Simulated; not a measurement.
Theory: DFT PBE, scalar-relativistic, plane waves, PAW. All cells share a 420 eV cutoff and Γ-centred k meshes spaced about 0.3 Å⁻¹ or finer (0.25 for metals, 2π included). No spin polarisation.

Temperature and zero-point effects are left out.

Two forms of Ta2NbO4 were relaxed alike.

A.

Space group Cm (No. 8). a = 6.432 Å, b = 7.362 Å, c = 4.992 Å, α = 90.00°, β = 121.51°, γ = 90.00°
```tsv
atom	site	symmetry	x	y	z
Ta	4b	1	0.5301	0.2741	0.5415
Nb	2a	m	0.9019	0.0000	0.9523
O	4b	1	0.6663	0.6951	0.2753
O	2a	m	0.1536	0.0000	0.7913
O	2a	m	0.5517	0.0000	0.6227
```

B.

Space group P2/m (No. 10). a = 5.083 Å, b = 2.807 Å, c = 5.780 Å, α = 90.00°, β = 101.04°, γ = 90.00°
```json
{"atom": "Ta", "site": "1d", "symmetry": "2/m", "x": "0.5000", "y": "0.0000", "z": "0.0000"}
{"atom": "Ta", "site": "1h", "symmetry": "2/m", "x": "0.5000", "y": "0.5000", "z": "0.5000"}
{"atom": "Nb", "site": "1b", "symmetry": "2/m", "x": "0.0000", "y": "0.5000", "z": "0.0000"}
{"atom": "O", "site": "2m", "symmetry": "m", "x": "0.7569", "y": "0.0000", "z": "0.7256"}
{"atom": "O", "site": "2n", "symmetry": "m", "x": "0.7371", "y": "0.5000", "z": "0.2584"}
```

Question: Which form is favoured at zero pressure, and by what margin per atom?

Answer: B is lower, by 47 meV/atom. A has space group Cm (No. 8), 14.4 Å³/atom and no gap on its mesh; B has space group P2/m (No. 10), 11.6 Å³/atom and no gap. Counting O atoms around Nb and Ta (those within 1.25 times the shortest such distance or 1.15 times the sum of covalent radii), A has Ta 4, Nb 4 and B has Ta 6, Nb 6. The denser one is the lower, and pressure would at first widen the difference. In A, Ta is surrounded by 4 O at 1.95–2.08 Å and 3 Nb at 2.98–3.09 Å; Nb has 1 O at 1.98 Å, 3 O at 2.15–2.17 Å and 6 Ta at 2.98–3.09 Å; O on a site of symmetry 1 has 1 Ta at 1.95 Å, 1 Ta at 2.08 Å and 1 Nb at 2.17 Å; 2 more sites not described. In B, around Ta on its first site lie 6 O at 2.23–2.24 Å, 2 Ta at 2.81 Å and 4 Nb at 2.90 Å; Nb is surrounded by 6 O at 2.19–2.29 Å, 2 Nb at 2.81 Å, 4 Ta at 2.90 Å and 2 Ta at 3.46 Å; O on its first site has 3 Ta at 2.17–2.24 Å and 2 Nb at 2.29 Å; 2 more sites not described. Both come from trial cells of a structure search, whose lowest cell (Amm2, 16.0 Å³/atom) lies 34 meV/atom below the lower of the two.

Spin–orbit coupling, which can matter for Ta, is left out. In Cm, P2/m an odd number of electrons in the primitive cell allows no gap without spin; a larger cell or a magnetic state could open one. Trial moments fell under 0.15 μB along the way in Cm and P2/m; another start might hold them. Cells relaxed within their symmetry can be saddle points. Some candidate types were left out of the draw beforehand, so a known form may be missing.

Wall times with 7 atoms in the input, where recorded: PBE single point (4 runs), 25 to 35 s each; PBE cell relaxation (3 runs), 3 to 11 min each. They ran on one thread of AMD EPYC 7R43 (Zen 3). Launch command: `dft run input.yaml --threads 1 --pin off --max-ram 2560MiB --backend cpu --events-out ev --progress --plain --runs-dir out`. This isn't a like-for-like benchmark. The hosts were shared with other jobs. The program was a development build.
